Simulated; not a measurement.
BaTiO₃ under strain — ¹³⁷Ba NMR of the central transition

Cell: a COD entry, relaxed with PBE at fixed cell and then changed (z stretched by 2 %, ions relaxed).

```cif
data_structure
_symmetry_space_group_name_H-M 'P 1'
_symmetry_Int_Tables_number 1
_cell_length_a 4.0311
_cell_length_b 4.0311
_cell_length_c 4.0311
_cell_angle_alpha 89.089
_cell_angle_beta 89.089
_cell_angle_gamma 89.089
_cell_volume 65.48
loop_
_atom_site_label
_atom_site_type_symbol
_atom_site_fract_x
_atom_site_fract_y
_atom_site_fract_z
_atom_site_occupancy
Ba1 Ba 0.99598 0.99598 0.99598 1
Ti2 Ti 0.48272 0.48272 0.48272 1
O3 O 0.51164 0.51164 0.01931 1
O4 O 0.01931 0.51164 0.51164 1
O5 O 0.51164 0.01931 0.51164 1
```

Atoms are numbered from 1 in the order listed; like atoms form one site, named after its first atom.

Computed with an electronic-structure code: DFT, PBE, plane waves and PAW, scalar-relativistic, 420 eV cutoff, Γ-centred 8×8×8 k-points, Fermi–Dirac smearing 0.02 eV.

¹³⁷Ba has I = 3/2 and Q = 236.0 mb (Pyykkö 2018); at 9.4 T its Larmor frequency is ν₀ = 44.8 MHz (from the bare nuclear moment; shielding lowers the observed one by a per cent or two). Only the quadrupole interaction is simulated: positions count from each site's isotropic chemical shift, and shift anisotropy, dipolar and J coupling are left out.

Simulated pattern of one Ba site (static powder, Gaussian broadening 20 kHz):

```tsv
offset (kHz)	height
-219.2	5
-207.9	43
-196.6	100
-185.3	92
-173.9	67
-162.6	54
-151.3	48
-140.0	43
-128.7	40
-117.3	38
-106.0	37
-94.7	35
-83.4	34
-72.0	33
-60.7	33
-49.4	32
-38.1	32
-26.7	32
-15.4	32
-4.1	30
7.2	27
18.5	26
29.9	27
41.2	29
52.5	31
63.8	34
75.2	38
86.5	47
97.8	65
109.1	71
120.5	30
131.8	3
```

Task: Which |C_Q| and η does the pattern imply?

Result: The pattern spans 312 kHz before broadening and its centre of gravity is at -60.0 kHz, which fixes P_Q; the places of the horns and steps fix η. That gives P_Q = 10.4 MHz, |C_Q| = 10.4 MHz and η = 0.00. The sign of C_Q can't be read from the pattern.

An axis of threefold or higher order runs through Ba, so V_zz lies along it and η is zero.

Without spin–orbit coupling (the program notes it for Ba) the gradients can shift by some per cent, and by up to a factor of two, as the program warns.

Timing: the run behind this (5 atoms in its input) took 41 s of wall time on one thread of Intel Xeon Platinum 8488C (Sapphire Rapids), with a peak memory of 0.51 GiB. Command: `dft run input.yaml --threads 1 --pin off --max-ram 3072MiB --backend cpu --events-out ev --progress --plain --runs-dir out`. The host was shared with other jobs. The program was a development build.
